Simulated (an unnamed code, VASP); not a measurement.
# C: VASP beside the unnamed code

```
C
1.0
     3.46060    0.00000    0.00000
     0.00000    3.46060    0.00000
     0.00000    0.00000    3.54916
C
8
Direct
  0.20582 0.45101 0.94918
  0.04899 0.29418 0.55082
  0.95101 0.70582 0.55082
  0.45101 0.79418 0.05082
  0.79418 0.54899 0.94918
  0.70582 0.04899 0.44918
  0.29418 0.95101 0.44918
  0.54899 0.20582 0.05082
```

Alike in both runs: task relaxation of cell and atoms; functional PBE; k mesh 6 × 6 × 6; occupations gaussian, width 0.1 eV; no spin polarisation.

|  | VASP | unnamed code |
| --- | --- | --- |
| version | VASP 6.6.1 | unnamed code |
| potentials or method | VASP PAW PBE potentials, release 64 (C) | scalar-relativistic, plane waves, PAW |
| plane-wave cutoff (eV) | 600 | 420 |
| valence electrons in the cell | 32 | 32 |

```tsv
	VASP	unnamed code	unnamed code less VASP
gap on the k mesh at the Fermi level, each at its own relaxed structure (eV)	none	none	-
relaxed volume (Å³/atom)	8.10	11.36	+3.259
relaxed cell length with the largest relative difference (Å)	5.464	7.653	+2.1893
energy change over the relaxation (meV/atom)	-1505	-1713	-208.4
```

A gap of «none» marks a metal or a gap that the smearing closes. One of these differences is far larger than is usual between the two programs; its cause wasn't traced.

Caveats: the volume moved by over 15 % (VASP).

Cost of the runs:

- unnamed code: 209 s of wall time on 1 thread of an Arm Neoverse V1, started by `dft run input.yaml --threads 1 --pin off --max-ram 2560MiB --backend cpu --events-out ev --progress --plain --runs-dir out`.

Each time is that of a single run on a host shared with other jobs, which can slow it. The unnamed code's time covers its whole relaxation, of 34 steps. The unnamed code was a development build. These times show the scale of the cost.
